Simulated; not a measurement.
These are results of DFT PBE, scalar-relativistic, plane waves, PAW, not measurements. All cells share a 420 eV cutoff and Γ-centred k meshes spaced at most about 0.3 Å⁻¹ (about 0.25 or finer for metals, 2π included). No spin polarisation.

These are static total energies at zero pressure.

Question: Order these relaxed structures of Si2C by energy, lowest first, with the energy over the lowest of them.
1.

```xyz
3
Lattice="-1.5105 1.5105 4.4924 1.5105 -1.5105 4.4924 1.5105 1.5105 -4.4924" Properties=species:S:1:pos:R:3 pbc="T T T"
Si    0.0000    0.0000    3.3543
Si    0.0000    0.0000    5.6305
C     0.0000    1.5105    2.2462
```

2.

```xyz
6
Lattice="3.2033 0.0000 0.0000 -1.6017 2.7742 0.0000 0.0000 0.0000 8.9302" Properties=species:S:1:pos:R:3 pbc="T T T"
Si    0.0000    1.8495    0.6553
Si    1.6017    0.9247    5.9272
Si    0.0000    1.8495    3.0030
Si    1.6017    0.9247    8.2749
C     0.0000    0.0000    3.6534
C     0.0000    0.0000    5.2768
```

3.

```xyz
6
Lattice="-2.3908 2.3908 2.8858 2.3908 -2.3908 2.8858 2.3908 2.3908 -2.8858" Properties=species:S:1:pos:R:3 pbc="T T T"
Si    3.2653    0.8744    0.0000
Si    1.5164    0.8744    2.8858
Si   -0.8744    1.5164    2.8858
Si    0.8744    1.5164    0.0000
C     0.0000    0.0000    4.3287
C     0.0000    0.0000    1.4429
```

Answer: 1 (0 meV/atom), 2 (13 meV/atom), 3 (852 meV/atom). Forms: cell 1 I-4m2; cell 2 P-3m1; cell 3 I4/mcm. Counting C atoms around Si (those within 1.25 times the shortest such distance or 1.15 times the sum of covalent radii, 1.27 where that leaves under three; the shortest distance is added where it exceeds 1.18 times the sum of covalent radii; a slash parts the counts of unlike sites): cell 1 has Si 2; cell 2 has Si 3/3 from 3.5 Å; cell 3 has Si 4 from 2.3 Å. Cell 1 holds Si–Si pairs (shortest 2.28 Å); cell 2 holds Si–Si nets (shortest 2.27 Å) and C–C pairs (shortest 1.62 Å); cell 3 holds Si–Si nets (shortest 2.47 Å). All come from invented guesses. The lowest form computed isn't among them: it has space group P-6m2 (No. 187), 13.0 Å³/atom and lies 94 meV/atom below the best shown. Even the lowest of the cells shown lies +0.34 eV/atom against the elements.

The k mesh leaves some 4 meV/atom of noise in the energy of each metallic cell. Cells relaxed within their symmetry can be saddle points. Some types were kept out of the candidates beforehand, so the set may lack a known form.
